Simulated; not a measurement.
Level of theory: DFT PBE, scalar-relativistic, plane waves, PAW. Settings: cutoff 420 eV, Γ-centred meshes spaced at most about 0.3 Å⁻¹, and about 0.25 Å⁻¹ or finer for metals (2π included), Gaussian smearing. No spin polarisation.

Each guess is relaxed in cell and atoms at zero pressure, on a coarse mesh first where it starts far from rest and then on a converged one. The steps can't lower the symmetry of the start, but it can rise. Energies are static (0 K, no zero-point motion).

Two unrelaxed guesses for La₃LuO₂:

A.

```xyz
6
Lattice="-3.2942 3.2942 3.7592 3.2942 -3.2942 3.7592 3.2942 3.2942 -3.7592" Properties=species:S:1:pos:R:3 pbc="T T T"
La    0.0000    3.2942    0.0000
La    3.2942    0.0000    0.0000
La    0.0000    0.0000    0.0000
Lu    0.0000    0.0000    3.7592
O     0.0000    3.2942    1.8796
O     3.2942    0.0000    1.8796
```

B.

```xyz
6
Lattice="6.4892 0.0000 0.0000 -3.2446 5.6198 0.0000 0.0000 0.0000 3.5868" Properties=species:S:1:pos:R:3 pbc="T T T"
La    3.2446    0.0000    1.7934
La    1.6223    2.8099    1.7934
La   -1.6223    2.8099    1.7934
Lu    0.0000    0.0000    0.0000
O     0.0000    3.7466    0.0000
O     3.2446    1.8733    0.0000
```

Question: Where do they end, and which end is lower?

Answer: B ends lower, by 0.96 eV/atom. A: I4/mmm at 27.2 Å³/atom → I4/mmm at 38.4 Å³/atom; B: P6/mmm at 21.8 Å³/atom → P6/mmm at 23.2 Å³/atom. Counting O atoms around La and Lu (those within 1.25 times the shortest such distance or 1.15 times the sum of covalent radii, 1.27 where that leaves under three; the shortest distance is added where it exceeds 1.18 times the sum of covalent radii; a slash parts the counts of unlike sites), the end of A has La 2/8 from 4.2 Å, Lu 8 from 4.2 Å and the end of B has La 4, Lu 6 from 4.1 Å. End of A. Conventional cell: a = 7.281 Å, c = 8.684 Å. Around La on a site of symmetry mmm lie 2 O at 2.17 Å, 2 La at 3.64 Å, 2 Lu at 3.64 Å and 2 La at 4.34 Å; Lu has 4 La at 3.64 Å, 8 O at 4.24 Å and 2 La at 4.34 Å; around O lie 2 La at 2.17 Å, 4 La at 4.24 Å and 4 Lu at 4.24 Å; 1 more site not described. End of B. Conventional cell: a = 7.037 Å, c = 3.250 Å. La is surrounded by 4 O at 2.60 Å, 2 La at 3.25 Å, 4 La at 3.52 Å and 4 Lu at 3.88 Å; Lu is surrounded by 2 Lu at 3.25 Å and 12 La at 3.88 Å; O has 6 La at 2.60 Å and 2 O at 3.25 Å.

Ends held by symmetry can be saddle points. Neither end is the lowest form computed: that has space group P-3m1 (No. 164) and lies 161 meV/atom below the better end. Some types were kept out of the candidates beforehand, so the set may lack a known form.
